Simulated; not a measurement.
LaRu₂Si₂ in the ThCr2Si2-type structure

Level of theory: DFT, r²SCAN, scalar-relativistic, no spin polarisation; plane waves to 500 eV with PAW datasets, Γ-centred 10×10×10 mesh, 0.05 eV Gaussian smearing. The datasets are the program's generated set soft_2.

```
CELL_PARAMETERS angstrom
-2.11438 2.11438 5.00052
2.11438 -2.11438 5.00052
2.11438 2.11438 -5.00052
ATOMIC_POSITIONS crystal
La 0.00000 0.00000 0.00000
Ru 0.75000 0.25000 0.50000
Ru 0.25000 0.75000 0.50000
Si 0.35827 0.35827 0.00000
Si 0.64173 0.64173 0.00000
```

The Crystallography Open Database holds a cell of this formula and space group, from which this one stands far in volume, proportions or bonds. The database's entry of this formula in the relaxed cell's space group, I4/mmm, has axes of 4.220 × 4.220 × 9.951 Å and 17.72 Å³/atom (1983), the relaxed one 4.229 × 4.229 × 10.001 Å and 17.88.

The cell has space group I4/mmm (read at 0.01 Å). In it the stress is -0.06, -0.06, -0.05, 0.00, 0.00, 0.00 GPa and the largest force component 0.002 eV/Å. Each change below starts from this cell, without further relaxation. Stress is in GPa, positive in compression, in the order xx, yy, zz, yz, xz, xy; energies are counted from the cell above and are free energies with the smearing's entropy, which match forces and stress in a metal.

Question: What happens when atom 3 (Ru) is moved by 0.08 Å along z?

Answer: The energy changes by 33.9 meV per cell, and the force on it along the shift is -0.850 eV/Å (−F/u = 10.62 eV/Å²). Stress: 1.60, -1.43, 0.05, 0.00, 0.00, 0.00.
```tsv
atom	Fx (eV/Å)	Fy	Fz
La1	0.000	0.000	0.118
Ru2	0.000	0.000	0.042
Ru3	0.000	0.000	-0.850
Si4	0.000	0.000	0.357
Si5	0.000	0.000	0.332
```
In a harmonic crystal the energy would rise by −½F·u = ½ × 10.62 × 0.08² eV = 34.0 meV, which matches.

Question: A single strain component, atoms carried along, gave the stress 0.01, 0.01, -0.01, 0.00, 0.00, -2.36. Which component, and about how large?

Answer: An engineering strain of 2 % in xy; the energy changes by 13.2 meV per cell.

Question: All atoms and the cell are disturbed at random:
```
CELL_PARAMETERS angstrom
-2.18183 2.13450 5.05050
2.07850 -2.14113 5.00961
2.17783 2.13714 -5.05330
ATOMIC_POSITIONS crystal
La 0.99986 0.00243 0.99563
Ru 0.75366 0.24838 0.49623
Ru 0.24471 0.74827 0.49819
Si 0.35785 0.35881 0.01186
Si 0.64392 0.64211 0.99808
```
Give the energy change, the stress and the forces.

Answer: 60.4 meV per cell; stress -3.26, -1.99, -0.85, -0.01, 1.64, 0.22 GPa.
| atom | Fx (eV/Å) | Fy | Fz |
| --- | --- | --- | --- |
| La1 | 0.024 | 0.096 | -0.211 |
| Ru2 | 0.442 | 0.092 | -0.381 |
| Ru3 | -0.121 | 0.226 | 0.144 |
| Si4 | -0.169 | -0.301 | 0.450 |
| Si5 | -0.176 | -0.112 | -0.002 |

These numbers lack spin–orbit coupling. The cell is a metal with an odd number of electrons, and spin polarisation wasn't tried.

Run times: 4 timed runs behind this (r2SCAN single point; inputs of 5 atoms) needed 31 s to 2.3 min of wall time each, on 4 threads of Arm Neoverse N1. Launch command: `dft run input.yaml --threads 4 --pin off --max-ram 8192MiB --backend cpu --events-out ev --progress --plain --runs-dir out`. The hosts were shared, and the program was a development build.
